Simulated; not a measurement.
All numbers below come from DFT PBE, scalar-relativistic, plane waves, PAW. All cells share a 420 eV cutoff and Γ-centred k meshes spaced about 0.3 Å⁻¹ or finer (0.25 for metals, 2π included). No spin polarisation.

All energies are static (0 K, no zero-point motion).

Compare these two cells of Ge3B2C3, each relaxed at this level.

1.

Space group C2 (No. 5). a = 8.531 Å, b = 4.896 Å, c = 5.937 Å, α = 90.00°, β = 115.77°, γ = 90.00°
```tsv
atom	site	symmetry	x	y	z
Ge	4c	1	0.8230	0.9502	0.9602
Ge	2b	2	0.0000	0.2670	0.5000
B	4c	1	0.6664	0.2665	0.4999
C	2b	2	0.0000	0.8868	0.5000
C	4c	1	0.7082	0.9557	0.5605
```

2.

Space group R3m:H (No. 160). a = 6.243 Å, b = 6.243 Å, c = 7.935 Å, α = 90.00°, β = 90.00°, γ = 120.00°
| atom | site | symmetry | x | y | z |
| --- | --- | --- | --- | --- | --- |
| Ge | 9b | .m | 0.6707 | 0.8353 | 0.3255 |
| B | 3a | 3m | 0.3333 | 0.6667 | 0.6749 |
| B | 3a | 3m | 0.3333 | 0.6667 | 0.4518 |
| C | 9b | .m | 0.1500 | 0.2999 | 0.0766 |

Task: Which would you expect to be lower, and how large is the difference?

Result: Cell 1 is lower, by 193 meV/atom. Cell 1 has space group C2 (No. 5), 14.0 Å³/atom and no gap on its mesh; cell 2 has space group R3m (No. 160), 11.2 Å³/atom and no gap. The shortest distance is 1.54 Å (B–C) in cell 1 and 1.71 Å (B–C) in cell 2. Cell 2 holds B–B pairs (shortest 1.77 Å); in cell 1 the shortest B–B distance is 2.83 Å. The lower one is the more open, so pressure narrows the difference. Even the lower one lies +0.40 eV/atom against the reference forms of the elements (uncorrected), so neither is stable at this level. In cell 1, around Ge on a site of symmetry 1 lies 1 C at 2.14 Å; B has 3 C at 1.54–1.57 Å; C on a site of symmetry 2 is surrounded by 2 B at 1.54 Å and 1 Ge at 1.86 Å; 2 more sites not described. In cell 2, Ge is surrounded by 3 C at 1.98–2.01 Å and 1 B at 2.08 Å; around B on its first site lie 3 C at 1.71 Å and 1 B at 1.77 Å; C has 1 B at 1.71 Å and 3 Ge at 1.98–2.01 Å; 1 more site not described. Both come from trial cells of a structure search.

With atoms moved at random, cell 1 came back. Cell 2 had no clear such test and can be a saddle point.

Wall time of the runs, where recorded: PBE cell relaxation (2 runs, 8 atoms), 41 s to 2.8 min each on one thread; PBE phonon run, 22 min on 3 threads. They ran on Intel Xeon Platinum 8488C (Sapphire Rapids). Launch command of the longest: `dft run input.yaml --threads 3 --pin off --max-ram 7680MiB --backend cpu --events-out ev --progress --plain --runs-dir out`. Each time covers all that its run computed. The hosts were shared, so the times are rough. The program was a development build.
